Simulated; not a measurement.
The calculation used an electronic-structure code, DFT PBE, scalar-relativistic, plane waves, PAW. Cutoff 420 eV, Γ-centred meshes of about 0.25 Å⁻¹ or finer for metals and 0.3 Å⁻¹ for insulators (2π included), Gaussian smearing. No spin polarisation.

Temperature and zero-point effects are left out.

Two relaxed structures of Ba3InBP2:

1.

Space group R-3m:H (No. 166). a = 8.985 Å, b = 8.985 Å, c = 11.980 Å, α = 90.00°, β = 90.00°, γ = 120.00°
| atom | site | symmetry | x | y | z |
| --- | --- | --- | --- | --- | --- |
| Ba | 9d | .2/m | 0.1667 | 0.3333 | 0.8333 |
| In | 3a | -3m | 0.0000 | 0.0000 | 0.0000 |
| B | 3b | -3m | 0.3333 | 0.6667 | 0.1667 |
| P | 6c | 3m | 0.3333 | 0.6667 | 0.0165 |

2.

Space group P6/mmm (No. 191). a = 8.470 Å, b = 8.470 Å, c = 4.183 Å, α = 90.00°, β = 90.00°, γ = 120.00°
```csv
atom,site,symmetry,x,y,z
Ba,3f,mmm,0.5000,0.0000,0.0000
In,1a,6/mmm,0.0000,0.0000,0.0000
B,1b,6/mmm,0.0000,0.0000,0.5000
P,2d,-6m2,0.3333,0.6667,0.5000
```

Problem. Which is lower in energy, and by how much?

Solution. Cell 1 is lower, by 79 meV/atom. Cell 1 has space group R-3m (No. 166), 39.9 Å³/atom and no gap on its mesh; cell 2 has space group P6/mmm (No. 191), 37.1 Å³/atom and no gap. Counting B, Ba or In atoms around P (for each partner element, those within 1.25 times its shortest distance or 1.15 times the sum of covalent radii, where it is the nearest in units of that sum or under 1.3), cell 1 has P 4 and cell 2 has P 6. The lower one is the more open, so pressure narrows the difference. In cell 1, Ba is surrounded by 2 In at 3.27 Å and 2 P at 3.40 Å; In is surrounded by 6 Ba at 3.27 Å; around B lie 2 P at 1.80 Å; around P lie 1 B at 1.80 Å and 3 Ba at 3.40 Å. In cell 2, Ba has 4 P at 3.22 Å; In has 2 B at 2.09 Å; B is surrounded by 2 In at 2.09 Å; around P lie 6 Ba at 3.22 Å. Both come from trial cells of a structure search, whose lowest cell (R32, 36.6 Å³/atom) lies 197 meV/atom below the lower of the two.

Cells relaxed within their symmetry can be saddle points. Some types were kept out of the candidates beforehand, so the set may lack a known form.

Run times: 3 of the runs behind this (PBE cell relaxation; inputs of 7 atoms) took 52 s to 1.9 min of wall time each, on one thread of Intel Xeon 6975P-C (Granite Rapids). Launch command: `dft run input.yaml --threads 1 --pin off --max-ram 2560MiB --backend cpu --events-out ev --progress --plain --runs-dir out`. The hosts were shared with other jobs. The program was a development build.
